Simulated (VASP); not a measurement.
Crystal: Ga2SbAs.

```
As Ga Sb
1.0
     4.41105    0.00000    0.00000
     0.00000    4.41105    0.00000
     0.00000    0.00000    6.22525
As Ga Sb
1 2 1
Direct
  0.00000 0.00000 0.00000
  0.00000 0.50000 0.76539
  0.50000 0.00000 0.23461
  0.50000 0.50000 0.50000
```

The cell was built by a generator and needn't be a form met in nature.

The cell isn't the ideal one: hydrostatic strain +5.6%.

Base run:

- Program: VASP 6.6.1
- Functional: PBE
- Potentials or basis: VASP PAW PBE potentials, release 64 (As, Ga_d, Sb)
- Cutoff: 520 eV
- k mesh: 6 × 6 × 4
- Occupations: fermi-dirac, width 0.02 eV
- Spin: no spin polarisation

Its results: band gap on the k mesh none (metal or under the smearing width); pressure -4.5 GPa; largest force 0.025 eV/Å.

Q: The run is repeated on the same cell with these changes: functional from PBE to r2SCAN; further incar settings from ALGO = Fast; EDIFF = 1e-06; NBANDS = 26 to ALGO = Normal; EDIFF = 1e-06; NBANDS = 26. What comes out?

A: Band gap on the k mesh none (metal or under the smearing width); pressure -6.7 GPa; largest force 0.004 eV/Å.

Caveats: the PAW data sets were made with another functional, which shifts forces and pressure a little (some runs).

Wall-clock times with 4 atoms in the input: PBE single point, 80 s; r2SCAN single point, 3.3 min. They ran on one MPI rank of Intel Xeon Platinum 8488C (Sapphire Rapids). Launch command: `mpirun -np 1 vasp_std > vasp.out`. The times give a sense of scale, and aren't a controlled comparison. The hosts were shared with other jobs, which can slow a run.
